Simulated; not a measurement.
Pd₃PtSe₈: competing structures

Computed with DFT PBE, scalar-relativistic, plane waves, PAW. All cells share a 420 eV cutoff and Γ-centred k meshes spaced at most about 0.3 Å⁻¹ (about 0.25 or finer for metals, 2π included). No spin polarisation.

Formation energies are uncorrected and refer to the elements' standard structures at the same level.

All energies are static (0 K, no zero-point motion). Only the structures computed here compete, so a lower one can exist. The k mesh leaves some 4 meV/atom of noise in the energy of each metallic cell. No dispersion correction is applied, so the spacing and binding between layers, chains or molecules are poorly described (P-3m1 at 20.9 Å³/atom, P-1), and this can change margins and order among such cells. Spin–orbit coupling, which can matter for Pt, is left out. Kohn–Sham gaps at this level usually fall short of measured ones. The reference form of Se is held partly by dispersion forces, which this level lacks.

Invented guesses were relaxed alike, and ends that match in structure were merged. ΔE counts from the first row. Coordination counts Se atoms around Pd and Pt (those within 1.25 times the shortest such distance or 1.15 times the sum of covalent radii, 1.27 where that leaves under three). The ends were matched against large subsets of the Crystallography Open Database and the Materials Project, so a missing match doesn't prove that a structure is unreported.

```json
{"#": "1", "reached from": "Pd and Pt ordered on cadmium iodide sites", "type and space group": "P-3m1 (No. 164)", "atoms": "12", "Å³/atom": "20.9", "coordination": "Pd 6, Pt 6", "ΔE (meV/atom)": "0", "gap on mesh (eV)": "0.00", "in databases": "no match"}
{"#": "2", "reached from": "Pd and Pt ordered on cadmium iodide sites", "type and space group": "P-3m1 (No. 164)", "atoms": "12", "Å³/atom": "20.9", "coordination": "Pd 6, Pt 6", "ΔE (meV/atom)": "1", "gap on mesh (eV)": "0.00", "in databases": "no match"}
{"#": "3", "reached from": "Pt/Pd ordered on a cell of PdSe2", "type and space group": "P-1 (No. 2)", "atoms": "12", "Å³/atom": "25.5", "coordination": "Pd 4, Pt 4", "ΔE (meV/atom)": "14", "gap on mesh (eV)": "0.78", "in databases": "no match"}
```

The first two are tied within the noise. The first: Space group P-3m1 (No. 164), trigonal, a = 7.601 Å, c = 5.008 Å. Around Pd lie 6 Se at 2.53–2.56 Å; Pt is surrounded by 6 Se at 2.53 Å; Se on a site of symmetry m has 1 Pt at 2.53 Å and 2 Pd at 2.56 Å; around Se on a site of symmetry 3m lie 3 Pd at 2.53 Å. Its energy over the elements is −0.30 eV/atom. A negative formation energy is needed for stability but isn't enough: competing phases decide. An observed structure of this formula, if there is one, may be missing.

Space group P-3m1 (No. 164). a = 7.601 Å, b = 7.601 Å, c = 5.008 Å, α = 90.00°, β = 90.00°, γ = 120.00°
```csv
atom,site,symmetry,x,y,z
Pd,3e,.2/m.,0.5000,0.0000,0.0000
Pt,1a,-3m.,0.0000,0.0000,0.0000
Se,6i,.m.,0.8351,0.1649,0.7404
Se,2d,3m.,0.3333,0.6667,0.7487
```

The second: Space group P-3m1 (No. 164), trigonal, a = 3.798 Å, c = 20.094 Å. Pd on a site of symmetry 3m has 6 Se at 2.54–2.55 Å; Pd on a site of symmetry -3m is surrounded by 6 Se at 2.55 Å; Pt is surrounded by 6 Se at 2.54 Å; around Se on its first site lie 3 Pt at 2.54 Å; 3 more sites not described. Counting Se atoms around Pd and Pt, the first and the second both have Pd 6, Pt 6. Shaken at random and relaxed again, row 2 came back. Cells without such a test can be saddle points.
